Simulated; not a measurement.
# MnO2 (element-swapped structure): how the settings move a relaxation, part 2 of 3

Aim: see which settings change the result for MnO2 (element-swapped structure), by how much, and at what cost.

Reference level DFT PBEsol, plane waves, PAW, scalar-relativistic, collinear spin. Earlier steps stand in the parts before.

**4. Changed: xc pbe, ecutwfc 25.7 Ry, ecutrho_ratio 12**

The input, input.yaml:

```yaml
crystal:
  lattice:
    - [4.42282626, 0.0, 0.0]
    - [0.0, 4.42282626, 0.0]
    - [0.0, 0.0, 2.90735226]
  atoms:
    - { symbol: Mn, position: [0.0, 0.0, 0.0], spin: 2.2 }
    - { symbol: Mn, position: [0.5, 0.5, 0.5], spin: -2.2 }
    - { symbol: O, position: [0.304, 0.304, 0.0] }
    - { symbol: O, position: [0.696, 0.696, 0.0] }
    - { symbol: O, position: [0.804, 0.196, 0.5] }
    - { symbol: O, position: [0.196, 0.804, 0.5] }
kpoints:
  mp_grid: { grid: [4, 4, 6], shift: [0, 0, 0] }
magnetization:
  spin_polarized: true
scf:
  occupations: { method: fermi_dirac }
hamiltonian:
  pseudopotentials: { kind: paw }
  xc: pbe
basis:
  ecutwfc: "25.7 Ry"
  ecutrho_ratio: 12
output:
  forces: true
  stress: true
  eigenvalues: true
relax:
  max_steps: 40
  cell: {}
```

The run is started by

```bash
$ dft run input.yaml --threads 1 --pin off --max-ram 2560MiB --backend cpu --events-out ev --progress --plain --runs-dir out
```

The program printed:

```text
Warning: basis.ecutwfc = 349.6663132609458 eV is below the records' recommended 420 eV, and the density's cutoff is lower with it unless basis.ecutrho_ratio is high enough to keep the records' density cutoff: compare with a run at a higher cutoff
Warning: RAYON_NUM_THREADS=1 ignored (pool sized by the plan → 1); use --threads N
The last accepted step is kept in <dir> (removed where the run ends without a failure and the disk answers)
Engine: dft, aarch64-unknown-linux-gnu
Pseudopotentials: kind: paw
Pseudopotential: Mn, paw, valence charge 15, recommended cutoff 420 eV (normal), Mn.paw
Pseudopotential: O, paw, valence charge 6, recommended cutoff 420 eV (normal), O.paw
Functional definition: PBE
  parameter kappa = 0.804
  parameter beta = 0.06672455060314922
  exchange = pbe_x(kappa = kappa, mu = beta*pi^2/3)
  correlation = pbe_c(beta = beta)
Crystal: 6 atoms, lattice volume = 56.872 Å³
Basis set: ecut = 349.6663132609458 eV, 833 PW (Γ), exchange–correlation on 96×96×64 points (8 copies of the dense FFT grid, shifted against one another)
Bands: 36, of which v1, the nominal top of the filled ones, is band 27 counted from 1 (26 counted from 0)
Symmetry: 8 space group operations
Space group: Cmmm (ITA 65), of the structure as read, at distance tolerance 3.8e-5 Å
Magnetic group: BNS 136.498 (UNI 1158), of the structure as read, at distance tolerance 3.8e-5 Å
k-points: 28 of 96
Non-local potential: Mn, projectors of the file, l = 0: 3, l = 1: 2, l = 2: 3, l = 3: 1
Non-local potential: O, projectors of the file, l = 0: 2, l = 1: 2, l = 2: 1
PAW form: soft (Blöchl's): semilocal exchange-correlation on the pseudo side does not see the compensation charge
PAW one-centre angular grid: Mn, 590 points (default); XC on 64 Gauss nodes
PAW one-centre angular grid: O, 110 points (default); XC on 64 Gauss nodes
Initial density: superposition of atomic densities (chi_scale 0.1, normalization cell, long waves kept (reshape's long-wave potential 0.00 eV rms))
Starting moments: Σ|m| = 4.4 μB on 2 of 6 sites
Starting magnetic order: altermagnet, d-wave, planar spin-momentum locking; spin-degenerate planes through Γ normal to [0 1 0], [1 0 0] of the run's lattice
Initial wavefunctions: pseudopotential atomic-orbital guess
Functional: x = pbe(κ = 0.804, μ = 0.2195149727645171), c = pbe(β = 0.06672455060314922)
SCF iter   1: F=—  HF=-10066.365698 eV  |F-HF|=—  |Δ(HF+E_count)|=         —  Δρ=5.98e-2 (↑5.98e-2 ↓5.98e-2)  dr2=3.41e0  dr2_m=8.51e-1  M=-0.000 μB ∫|m|=4.840 μB  β_m=0.30  ethr=3.10e-3  ⟨swp⟩=5.4  Hψ=6844  notcnv=0  defer=1
Mixer restart at iter 1: flushing history
preconditioner: auto → Kerker (q_TF=auto, 2.705 Å⁻¹)  [metal: Δε(μ)=0.042 eV  Ē_g=10.556 eV  σ=0.100 eV  W_gap=0.11  n_scr=18 (ndim 8)  ℏωp=30.4 eV  f_vac=0.000  D(μ)=2.82/eV (n_scr^D=30)]
spin=Collinear: Kerker preconditioning applied to the charge; magnetization (m = ρ↑ − ρ↓) channel mixes plain (no charge-response kernel on spin).
SCF iter   2: F=—  HF=-10066.896218 eV  |F-HF|=—  |Δ(HF+E_count)|=   5.31e-1  Δρ=4.08e-2 (↑4.08e-2 ↓4.08e-2)  dr2=1.22e0  dr2_m=5.10e-1  M=0.000 μB ∫|m|=4.957 μB  β_m=0.56  ethr=3.10e-3  ⟨swp⟩=2.2  Hψ=3358  notcnv=0  defer=4
SCF iter   3: F=—  HF=-10067.197282 eV  |F-HF|=—  |Δ(HF+E_count)|=   3.01e-1  Δρ=1.65e-2 (↑1.65e-2 ↓1.65e-2)  dr2=3.92e-1  dr2_m=6.74e-2  M=0.000 μB ∫|m|=5.206 μB  β_m=0.60  ethr=2.25e-3  ⟨swp⟩=2.7  Hψ=3622  notcnv=0  defer=4
SCF iter   4: F=—  HF=-10067.188019 eV  |F-HF|=—  |Δ(HF+E_count)|=   9.26e-3  Δρ=5.74e-3 (↑5.74e-3 ↓5.74e-3)  dr2=4.25e-2  dr2_m=2.72e-3  M=0.000 μB ∫|m|=5.371 μB  β_m=0.80  ethr=7.26e-4  ⟨swp⟩=2.8  Hψ=4017  notcnv=0  defer=8
SCF iter   5: F=—  HF=-10067.235379 eV  |F-HF|=—  |Δ(HF+E_count)|=         —  Δρ=4.26e-3 (↑4.26e-3 ↓4.26e-3)  dr2=1.48e-2  dr2_m=5.58e-3  M=0.000 μB ∫|m|=5.487 μB  β_m=0.80  ethr=7.86e-5  ⟨swp⟩=2.1  Hψ=3382  notcnv=0  defer=10
Mixer restart at iter 5: flushing history
SCF iter   6: F=—  HF=-10067.239350 eV  |F-HF|=—  |Δ(HF+E_count)|=   3.97e-3  Δρ=2.54e-3 (↑2.53e-3 ↓2.54e-3)  dr2=6.31e-3  dr2_m=1.01e-3  M=-0.000 μB ∫|m|=5.496 μB  β_m=0.77  ethr=2.74e-5  ⟨swp⟩=2.0  Hψ=3812  notcnv=0  defer=10
SCF iter   7: F=—  HF=-10067.238590 eV  |F-HF|=—  |Δ(HF+E_count)|=   7.59e-4  Δρ=1.25e-3 (↑1.25e-3 ↓1.24e-3)  dr2=2.64e-3  dr2_m=1.26e-4  M=0.000 μB ∫|m|=5.500 μB  β_m=0.73  ethr=1.17e-5  ⟨swp⟩=2.0  Hψ=4060  notcnv=0  defer=10
SCF iter   8: F=—  HF=-10067.238619 eV  |F-HF|=—  |Δ(HF+E_count)|=   2.81e-5  Δρ=3.63e-4 (↑3.63e-4 ↓3.63e-4)  dr2=2.43e-4  dr2_m=1.13e-5  M=0.000 μB ∫|m|=5.500 μB  β_m=0.86  ethr=4.89e-6  ⟨swp⟩=2.3  Hψ=2524  notcnv=0  defer=10
SCF iter   9: F=—  HF=-10067.238700 eV  |F-HF|=—  |Δ(HF+E_count)|=   8.16e-5  Δρ=1.60e-4 (↑1.60e-4 ↓1.60e-4)  dr2=4.40e-5  dr2_m=3.97e-6  M=-0.000 μB ∫|m|=5.501 μB  β_m=0.90  ethr=4.49e-7  ⟨swp⟩=2.3  Hψ=2906  notcnv=0  defer=10
SCF iter  10: F=—  HF=-10067.238719 eV  |F-HF|=—  |Δ(HF+E_count)|=   1.90e-5  Δρ=1.02e-4 (↑1.02e-4 ↓1.02e-4)  dr2=1.73e-5  dr2_m=2.77e-7  M=0.000 μB ∫|m|=5.501 μB  β_m=0.95  ethr=8.16e-8  ⟨swp⟩=2.0  Hψ=2917  notcnv=0  defer=10
SCF iter  11: F=—  HF=-10067.238720 eV  |F-HF|=—  |Δ(HF+E_count)|=   7.43e-7  Δρ=2.24e-5 (↑2.24e-5 ↓2.21e-5)  dr2=9.35e-7  dr2_m=9.04e-9  M=-0.000 μB ∫|m|=5.501 μB  β_m=0.97  ethr=3.20e-8  ⟨swp⟩=2.7  Hψ=3149  notcnv=0  defer=10
SCF iter  12: F=—  HF=-10067.238720 eV  |F-HF|=—  |Δ(HF+E_count)|=   5.75e-8  Δρ=4.51e-6 (↑4.31e-6 ↓4.51e-6)  dr2=3.51e-8  dr2_m=6.29e-10  M=0.000 μB ∫|m|=5.501 μB  β_m=0.99  ethr=1.73e-9  ⟨swp⟩=2.7  Hψ=3449  notcnv=0  defer=10
SCF iter  13: F=-10067.238720 eV  HF=-10067.238720 eV  |F-HF|=6.14e-8  |Δ(HF+E_count)|=   8.57e-9  Δρ=5.82e-6 (↑5.82e-6 ↓5.08e-6)  dr2=6.47e-8  dr2_m=5.71e-10  M=-0.000 μB ∫|m|=5.501 μB  ethr=6.51e-11  ⟨swp⟩=2.9  Hψ=6329  notcnv=0
SCF 1 converged in 13 iterations: F = -10067.238720 eV  dr2 = 6.47e-8
relax step   1: F+E_penalty+E_count = -10067.23871984 eV  Δ(F+E_penalty+E_count) = +0.000e0 eV  max|allowed force component| = 1.305e-1 eV/Å  Δτ_max = 0.0000 Å  P = -3.338 GPa  Ω = 56.872 Å³  (13 SCF iters, dr2 threshold 1.00e-7 eV, accepted)
[... from here on, the SCF cycles and remarks between the steps are left out ...]
relax step   2: F+E_penalty+E_count = -10067.27259683 eV  Δ(F+E_penalty+E_count) = -3.388e-2 eV  max|allowed force component| = 1.002e-1 eV/Å  Δτ_max = 0.0007 Å  P = -1.224 GPa  Ω = 56.493 Å³  energy of the carried Pulay correction = +2.411e-2 eV  (9 SCF iters, dr2 threshold 6.00e-7 eV, accepted)
relax step   3: F+E_penalty+E_count = -10067.28849583 eV  Δ(F+E_penalty+E_count) = -1.590e-2 eV  max|allowed force component| = 2.522e-2 eV/Å  Δτ_max = 0.0028 Å  P = +0.121 GPa  Ω = 56.287 Å³  energy of the carried Pulay correction = +3.728e-2 eV  (9 SCF iters, dr2 threshold 6.00e-7 eV, accepted)
relax step   4: F+E_penalty+E_count = -10067.28682606 eV  Δ(F+E_penalty+E_count) = +1.670e-3 eV  max|allowed force component| = 4.629e-3 eV/Å  Δτ_max = 0.0012 Å  P = +0.043 GPa  Ω = 56.315 Å³  energy of the carried Pulay correction = +3.548e-2 eV  (6 SCF iters, dr2 threshold 7.73e-8 eV, accepted)
relax step   5: F+E_penalty+E_count = -10067.28616715 eV  Δ(F+E_penalty+E_count) = +6.589e-4 eV  max|allowed force component| = 3.099e-5 eV/Å  Δτ_max = 0.0003 Å  P = -0.000 GPa  Ω = 56.325 Å³  energy of the carried Pulay correction = +3.482e-2 eV  (8 SCF iters, dr2 threshold 9.74e-9 eV, accepted)
relax step   6: F+E_penalty+E_count = -10067.25294986 eV  Δ(F+E_penalty+E_count) = +3.322e-2 eV  max|allowed force component| = 5.927e-4 eV/Å  Δτ_max = 0.0000 Å  P = -0.724 GPa  Ω = 56.325 Å³  stress off target by 1.51e0 GPa  SCF on the basis re-selected at this cell (its energy is not comparable with the rows above)  (11 SCF iters)
relax step   7: F+E_penalty+E_count = -10067.26139851 eV  Δ(F+E_penalty+E_count) = -8.449e-3 eV  max|allowed force component| = 4.343e-4 eV/Å  Δτ_max = 0.0011 Å  P = -0.085 GPa  Ω = 56.201 Å³  energy of the carried Pulay correction = +7.702e-3 eV  (8 SCF iters, dr2 threshold 6.00e-7 eV, accepted)
relax step   8: F+E_penalty+E_count = -10067.26251837 eV  Δ(F+E_penalty+E_count) = -1.120e-3 eV  max|allowed force component| = 3.803e-4 eV/Å  Δτ_max = 0.0000 Å  P = -0.004 GPa  Ω = 56.183 Å³  energy of the carried Pulay correction = +8.817e-3 eV  (9 SCF iters, dr2 threshold 2.22e-8 eV, accepted)
relax step   9: F+E_penalty+E_count = -10067.25417247 eV  Δ(F+E_penalty+E_count) = +8.346e-3 eV  max|allowed force component| = 2.513e-4 eV/Å  Δτ_max = 0.0000 Å  P = -0.111 GPa  Ω = 56.183 Å³  stress off target by 2.86e-1 GPa  SCF on the basis re-selected at this cell (its energy is not comparable with the rows above)  (10 SCF iters)
relax step  10: F+E_penalty+E_count = -10067.25558264 eV  Δ(F+E_penalty+E_count) = -1.410e-3 eV  max|allowed force component| = 3.538e-4 eV/Å  Δτ_max = 0.0003 Å  P = -0.001 GPa  Ω = 56.160 Å³  energy of the carried Pulay correction = +1.380e-3 eV  (7 SCF iters, dr2 threshold 2.05e-7 eV, accepted)
relax step  11: F+E_penalty+E_count = -10067.25441224 eV  Δ(F+E_penalty+E_count) = +1.170e-3 eV  max|allowed force component| = 1.038e-4 eV/Å  Δτ_max = 0.0000 Å  P = -0.008 GPa  Ω = 56.160 Å³  stress off target by 5.63e-2 GPa  SCF on the basis re-selected at this cell (its energy is not comparable with the rows above)  (8 SCF iters)
relax step  12: F+E_penalty+E_count = -10067.25445784 eV  Δ(F+E_penalty+E_count) = -4.561e-5 eV  max|allowed force component| = 1.016e-5 eV/Å  Δτ_max = 0.0000 Å  P = +0.001 GPa  Ω = 56.159 Å³  energy of the carried Pulay correction = +4.387e-5 eV  (7 SCF iters, dr2 threshold 7.94e-9 eV, accepted)
relax step  13: F+E_penalty+E_count = -10067.25428721 eV  Δ(F+E_penalty+E_count) = +1.706e-4 eV  max|allowed force component| = 2.563e-4 eV/Å  Δτ_max = 0.0000 Å  P = +0.001 GPa  Ω = 56.159 Å³  stress off target by 7.48e-3 GPa  SCF on the basis re-selected at this cell (its energy is not comparable with the rows above)  (7 SCF iters)
basis re-selected at this cell: Δ(F+E_penalty+E_count) = +1.706e-4 eV, ΔP = +0.001 GPa vs the last step (what re-selecting the basis moved, of the pressure what is left beyond the Pulay correction that the steps carried, after the strain that the cell walked since its last selection, with what the two solves' SCF thresholds leave and, on support functions, any second-order correction that the steps lacked; it is no measure of the basis error at this ecutwfc). This SCF's stress stands 7.48e-3 GPa from its target on what of the cell is left free (relax.cell.stress_tol is 5.00e-2 GPa) and its largest allowed force component is 2.56e-4 eV/Å (relax.f_tol is 1.00e-2 eV/Å): within both
SCF converged after 7 iterations
Magnetization: -0.0000 μB (27.0000 up, 27.0000 down)
Absolute magnetization: 5.4729 μB (∫|ρ↑−ρ↓|, with the PAW one-centre terms)
Spin contamination: 2.6688 ħ² per cell (⟨S²⟩ above its minimum at these occupations)
Per-site moments (μB) at R_I (Å): [(2.219920714371515, 0.7777437903964091), (-2.219920515082855, 0.7777432191502823), (-0.05014706920782491, 0.7777432191502824), (-0.050147069207824815, 0.7777432191502823), (0.050146977559286716, 0.7777437903964091), (0.0501469775592868, 0.7777437903964091)]
Free energy (F): -10067.254287 eV
Harris-Foulkes:  -10067.254287 eV  (|F-HF|=1.27e-11)
Internal energy: -10067.214705 eV  (E = F + TS)
E sigma→0 (E₀):  -10067.234496 eV
Entropy (-TS):   -0.039582 eV (-6.597 meV/atom)
Fermi energy:    10.694912 eV
--- Per-component energies (eV) ---
  E_band       = -591.485361
  E_kinetic    = 1303.391170
  E_local      = -5494.548676  (includes V_loc(G=0)·N_el)
  E_nonlocal   = 662.955081
  E_hartree    = 2162.046330
  E_xc         = -521.918614
  E_vxc        = -666.972123  (∫ρ·V_xc dr)
  E_paw        = -3221.163232  (= ΣΔE_a)
  E_vpaw       = -720.403473  (= ΣTr[D̂ρ^β])
  E_aug_tail   = 0.000144  (compensation charges beyond the density's cutoff)
  E_ewald      = -4957.976908
  E_smearing   = -0.039582  (= −TS)
  E_closure    = -0.000000  (closes the sum)
  Σ components = -10067.254287   (vs F -10067.254287, Δ=0.00e0)
--- Forces (eV/Å), atoms counted from 1 ---
  atom   1  Mn    -0.00000000    -0.00000000     0.00000000
  atom   2  Mn     0.00000000     0.00000000     0.00000000
  atom   3  O      0.00024549     0.00024549     0.00000000
  atom   4  O     -0.00024549    -0.00024549     0.00000000
  atom   5  O      0.00025625    -0.00025625     0.00000000
  atom   6  O     -0.00025625     0.00025625     0.00000000
  max |Σ_I F_I| component: 0.00e0 eV/Å
--- Stress (GPa, compression-positive) ---
        0.005733       0.000293       0.000000
        0.000293       0.005733       0.000000
        0.000000       0.000000      -0.007479
  P = ⅓ Tr σ = 0.0013 GPa (0.013 kbar)
--- Band table (eV; the first three rows and the last of 56) ---
  k-point 0 ↑: bands = ["-71.0755", "-68.2159", "-39.8179", "-39.7413", "-39.6808", "-36.9949", "-36.9590", "-36.9328", "-9.2030", "-7.3829", "-7.0705", "-6.9747", "2.9498", "3.8133", "4.4242", "5.0700", "5.5020", "6.6855", "6.7604", "7.2851", "8.3917", "8.4407", "9.0472", "9.0987", "9.5382", "9.5979", "10.2399", "10.4866", "11.0932", "11.8288", "12.6631", "13.8431", "14.4891", "15.0896", "18.4600", "21.7760"]
[... 3 lines left out ...]
--- Relaxed structure (9 steps of the walk, 9 accepted, 4 SCFs on fresh bases) ---
  F+E_penalty+E_count = -10067.25428721 eV   max|allowed force component| = 2.563e-4 eV/Å   (the final SCF, on the basis selected at the relaxed cell)
  cell:  # Å, volume = 56.1595 Å³
    - [4.425421174367692, -3.0483670903238763e-6, 0.0]
    - [-3.0483670903238763e-6, 4.425421174367692, 0.0]
    - [0.0, 0.0, 2.867568706370663]
  atoms:
    - { symbol: Mn, position: [2.776952340693301e-21, 3.137636955059341e-20, 0.0] }
    - { symbol: Mn, position: [0.5, 0.5, 0.4999999999999999] }
    - { symbol: O, position: [0.30436268931546423, 0.30436268931546423, 0.0] }
    - { symbol: O, position: [0.6956373106845356, 0.6956373106845356, 0.0] }
    - { symbol: O, position: [0.8043626180994212, 0.19563738190057872, 0.4999999999999999] }
    - { symbol: O, position: [0.19563738190057872, 0.8043626180994212, 0.4999999999999999] }
```

It took 89 s on 1 thread of Arm Neoverse V2, shared host; peak memory 0.45 GiB.

A change of functional puts the total energy on another scale; the absolute moment goes from 5.24 to 5.47 μB and the final volume goes from 54.03 to 56.16 Å³. The cutoff and numerical grids changed too. The cutoff is under what these potentials recommend, as the log warns, so basis error is mixed in. Cost: 112 SCF cycles against 75, 89 s against 59 s.

**5. Changed: f_tol 0.005, max_displacement 0.1**

The input, input.yaml:

```yaml
crystal:
  lattice:
    - [4.42282626, 0.0, 0.0]
    - [0.0, 4.42282626, 0.0]
    - [0.0, 0.0, 2.90735226]
  atoms:
    - { symbol: Mn, position: [0.0, 0.0, 0.0], spin: 2.2 }
    - { symbol: Mn, position: [0.5, 0.5, 0.5], spin: -2.2 }
    - { symbol: O, position: [0.304, 0.304, 0.0] }
    - { symbol: O, position: [0.696, 0.696, 0.0] }
    - { symbol: O, position: [0.804, 0.196, 0.5] }
    - { symbol: O, position: [0.196, 0.804, 0.5] }
kpoints:
  mp_grid: { grid: [4, 4, 6], shift: [0, 0, 0] }
magnetization:
  spin_polarized: true
scf:
  occupations: { method: fermi_dirac }
hamiltonian:
  pseudopotentials: { kind: paw }
  xc: pbesol
basis:
  ecutwfc: 420
output:
  forces: true
  stress: true
  eigenvalues: true
relax:
  max_steps: 40
  cell: {}
  f_tol: 0.005
  max_displacement: 0.1
```

The run is started by

```bash
$ dft run input.yaml --threads 1 --pin off --max-ram 2560MiB --backend cpu --events-out ev --progress --plain --runs-dir out
```

The program printed, shortened:

```text
Warning: RAYON_NUM_THREADS=1 ignored (pool sized by the plan → 1); use --threads N
[...]
[... 4 set-up lines as earlier in the session ...]
[...]
Crystal: 6 atoms, lattice volume = 56.872 Å³
[...]
    - [-1.0000210558525484e-6, 4.371562033737163, 0.0]
    - [0.0, 0.0, 2.8273225781287237]
  atoms:
    - { symbol: Mn, position: [-1.0980133393086703e-20, 3.574927151237461e-21, 0.0] }
    - { symbol: Mn, position: [0.5, 0.5, 0.5] }
    - { symbol: O, position: [0.30339583023280997, 0.30339583023280997, 0.0] }
    - { symbol: O, position: [0.6966041697671901, 0.6966041697671901, 0.0] }
    - { symbol: O, position: [0.803395835909866, 0.196604164090134, 0.5] }
    - { symbol: O, position: [0.196604164090134, 0.803395835909866, 0.5] }
```

Wall time 58 s (1 thread of Arm Neoverse V2, shared host); peak memory 0.4 GiB.

Same state: the changed convergence setting and walk settings leaves the energy within 0.5 meV/atom.

[end of part 2 of 3]
